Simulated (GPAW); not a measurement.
CuO:

```xyz
2
Lattice="2.8363 0.0000 0.0000 -1.4182 2.4563 0.0000 0.0000 0.0000 2.7681" Properties=species:S:1:pos:R:3 pbc="T T T"
Cu    0.0000    0.0000    0.0000
O     1.4182    0.8188    1.3841
```

Measurements of this composition are mostly on another form, of space group No. 15.

| Quantity | Value |
| --- | --- |
| Program | GPAW 26.7.0 |
| Task | relaxation of cell and atoms |
| Functional | PBEsol |
| Dispersion | D4 |
| Potentials or basis | PAW data sets generated in the run's folder for this functional |
| Cutoff | 800 eV |
| Basis | pw |
| k mesh | 8 × 8 × 7 |
| Occupations | fermi-dirac, width 0.05 eV |
| Spin | no spin polarisation |

At the start: pressure -10.1 GPa; volume 9.64 Å³/atom.

Q: How do energy, volume and symmetry change on relaxing?

A: Over 8 steps the energy falls by 21.6 meV/atom and the volume is 9.18 Å³/atom (-4.8 %); space group P-6m2 (No. 187, to 0.05 Å).

The path:
| step | energy change (eV) | largest force (eV/Å) | pressure (GPa) | volume (Å³) |
| --- | --- | --- | --- | --- |
| 1 | 0.0000 | 0.0000 | -10.10 | 19.29 |
| 2 | -0.0166 | 0.0000 | -7.86 | 19.04 |
| 3 | -0.0395 | 0.0000 | 1.65 | 18.16 |
| 4 | -0.0406 | 0.0000 | 0.77 | 18.24 |
| 5 | -0.0418 | 0.0000 | -0.07 | 18.32 |
| 6 | -0.0430 | 0.0000 | -0.54 | 18.39 |
| 7 | -0.0433 | 0.0000 | -0.30 | 18.38 |
| 8 | -0.0432 | 0.0000 | -0.06 | 18.36 |

Final structure:
```xyz
2
Lattice="2.8255 0.0000 0.0000 -1.4128 2.4470 0.0000 0.0000 0.0000 2.6553" Properties=species:S:1:pos:R:3 pbc="T T T"
Cu    0.0000    0.0000    0.0000
O     1.4128    0.8157    1.3277
```

Caveat: with this Cu data set, volumes or pressures lay over 1.5 % or 2 GPa off other programs in two to four cells of ten; the real-space grid changes only in steps as the cell moves; an odd number of electrons without spin polarisation forces a metal; a magnetic or distorted state may lie lower; the run has no spin polarisation; pairwise dispersion overbinds metals, which lowers pressure and volume.

Timing: the PBEsol+D4 cell relaxation behind this (2 atoms in its input) took 3.4 min on one thread of Arm Neoverse V1. The host was shared, so the time is rough.
